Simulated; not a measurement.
**Relaxing PtI2 in the CdI2 type**

First guess:

```yaml
crystal:
  lattice:
    - [3.83101, 0.00000, 0.00000]
    - [-1.91551, 3.31776, 0.00000]
    - [0.00000, 0.00000, 6.12962]
  atoms:
    - { symbol: Pt, position: [0.00000, 0.00000, 0.00000] }
    - { symbol: I, position: [0.33333, 0.66667, 0.25000] }
    - { symbol: I, position: [0.66667, 0.33333, 0.75000] }
```

The calculation used DFT, PBE, PAW with the program's default frozen-core files, scalar-relativistic.

Cell and atoms relax within the symmetry of the start on a 10×10×6 k mesh with 0.05 eV Fermi–Dirac smearing.

The start is built from a prototype, known or not as a phase of this compound; the cutoff is 420 eV.

No spin–orbit coupling, which matters for the heavy atoms here.

Q: What is the pressure of the first guess?

A: 11.87 GPa.

Q: What does it relax to?

A: a = 4.143 Å, b = 4.143 Å, c = 6.020 Å, α = 90.00°, β = 90.00°, γ = 120.00° (conventional cell), 29.83 Å³ per atom:
Space group P-3m1 (No. 164). a = 4.143 Å, b = 4.143 Å, c = 6.020 Å, α = 90.00°, β = 90.00°, γ = 120.00°
```
atom  site  symmetry       x       y       z
  Pt    1a      -3m.  0.0000  0.0000  0.0000
   I    2d       3m.  0.3333  0.6667  0.2493
```

Q: How much energy does the relaxation release?

A: 141 meV/atom.

The run behind this (3 atoms in its input) took 3.2 min of wall time on one thread (processor not recorded). The command was `dft run input.yaml --threads 1 --pin off --max-ram 3072MiB --backend cpu --events-out ev --progress --plain --runs-dir out`. The program was a development build.
